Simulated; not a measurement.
Theory: DFT PBE, scalar-relativistic, plane waves, PAW. All cells share a 420 eV cutoff and Γ-centred k meshes spaced at most about 0.3 Å⁻¹ (about 0.25 or finer for metals, 2π included). No spin polarisation.

These are static total energies at zero pressure.

Two forms of BeCd2Se3 were relaxed alike.

A.

```yaml
crystal:
  lattice:
    - [4.47104, 0.00000, 0.00000]
    - [0.00000, 4.47104, 0.00000]
    - [0.00000, 0.00000, 6.73479]
  atoms:
    - { symbol: Be, position: [0.00000, 0.00000, 0.63223] }
    - { symbol: Cd, position: [0.50000, 0.50000, 0.02887] }
    - { symbol: Cd, position: [0.50000, 0.50000, 0.43981] }
    - { symbol: Se, position: [0.00000, 0.00000, 0.30817] }
    - { symbol: Se, position: [0.50000, 0.00000, 0.76786] }
    - { symbol: Se, position: [0.00000, 0.50000, 0.76786] }
```

B.

```yaml
crystal:
  lattice:
    - [3.70491, 0.00000, 0.00000]
    - [0.00000, 3.70491, 0.00000]
    - [0.00000, 0.00000, 11.92980]
  atoms:
    - { symbol: Be, position: [0.00000, 0.00000, 0.00000] }
    - { symbol: Cd, position: [0.50000, 0.00000, 0.41030] }
    - { symbol: Cd, position: [0.00000, 0.50000, 0.58970] }
    - { symbol: Se, position: [0.50000, 0.00000, 0.65048] }
    - { symbol: Se, position: [0.00000, 0.50000, 0.34952] }
    - { symbol: Se, position: [0.50000, 0.50000, 0.00000] }
```

Task: Which form is favoured at zero pressure, and by what margin per atom?

Result: A is lower, by 44 meV/atom. A has space group P4mm (No. 99), 22.4 Å³/atom and no gap on its mesh; B has space group P-4m2 (No. 115), 27.3 Å³/atom and no gap. Counting Se atoms around Be and Cd (those within 1.25 times the shortest such distance or 1.15 times the sum of covalent radii; a plus sign parts nearer from farther groups; the shortest distance is added where it is long for a bond; a slash parts the counts of unlike sites), A has Be 1+4, Cd 4/8 from 3.1 Å and B has Be 4 from 2.6 Å, Cd 5. In A, around Be lie 1 Se at 2.18 Å, 4 Se at 2.41 Å and 4 Cd at 3.42 Å; Cd on its first site has 1 Cd at 2.77 Å and 4 Se at 2.84 Å; Se on a site of symmetry 4mm is surrounded by 1 Be at 2.18 Å and 4 Cd at 3.28 Å; 2 more sites not described. In B, Be is surrounded by 4 Se at 2.62 Å; Cd has 5 Se at 2.72–2.87 Å; around Se on a site of symmetry 2mm lie 5 Cd at 2.72–2.87 Å; 1 more site not described. Both come from invented guesses.

Weakly bound directions are ill-defined at this level, which has no dispersion term (P-4m2), and this can change margins and order among such cells. The zero gap of P-4m2 may come from the functional, which often closes small gaps. Cells relaxed within their symmetry can be saddle points.
